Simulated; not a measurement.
## Vibrational response of Mg2ZnO3

Level of theory: DFT PBE, scalar-relativistic, plane waves, PAW. Cutoff 420 eV, 12×12×4 k-points (Γ-centred), fixed occupations. No spin polarisation. Phonons by linear response, acoustic sum rule imposed.

The cell, relaxed at this level:
```xyz
6
Lattice="3.2663 0.0000 0.0000 -1.6332 2.8287 0.0000 0.0000 0.0000 7.9619" Properties=species:S:1:pos:R:3 pbc="T T T"
Mg    1.6332    0.9429    2.6655
Mg    0.0000    1.8858    5.3246
Zn    0.0000    0.0000   -0.0200
O     1.6332    0.9429    0.6723
O     0.0000    1.8858    3.3253
O     0.0000    0.0000    5.9467
```

It was reached by relaxing an invented guess, and it needn't be the stable form of this composition.

Optical modes at Γ (transverse, no macroscopic field):
```csv
frequency (cm⁻¹),degeneracy,IR intensity of the level ((D/Å)²/amu)
97,2,0.03
132,2,0.00
256,1,0.42
353,1,0.06
362,2,18.64
447,1,20.87
479,2,15.01
501,2,14.56
551,1,2.59
592,1,0.12
```

All 15 optical modes at Γ are real: no displacement of atoms at fixed cell lowers the energy to second order. Strains and modes at other wave vectors aren't tested by this run.

- Electronic dielectric constant ε∞ (principal values): 3.47, 3.61, 3.61
- Static dielectric constant ε0 (principal values): 7.0, 7.5, 7.5
- Refractive index √ε∞, mean: 1.89
- Kohn–Sham gap on the mesh: 1.91 eV
- Cost: 6.4 min on 1 thread of Intel(R) Xeon(R) 6975P-C (Granite Rapids), with other jobs on the host, peak memory 1.7 GiB

Born effective charges (e):
```csv
atom,Z*xx,Z*yy,Z*zz,mean
Mg (atom 1),1.82,1.82,2.06,1.90
Mg (atom 2),1.84,1.84,1.90,1.86
Zn (atom 3),2.11,2.11,1.72,1.98
O (atom 4),-2.20,-2.20,-1.69,-2.03
O (atom 5),-1.84,-1.84,-2.01,-1.89
O (atom 6),-1.74,-1.74,-1.98,-1.82
```
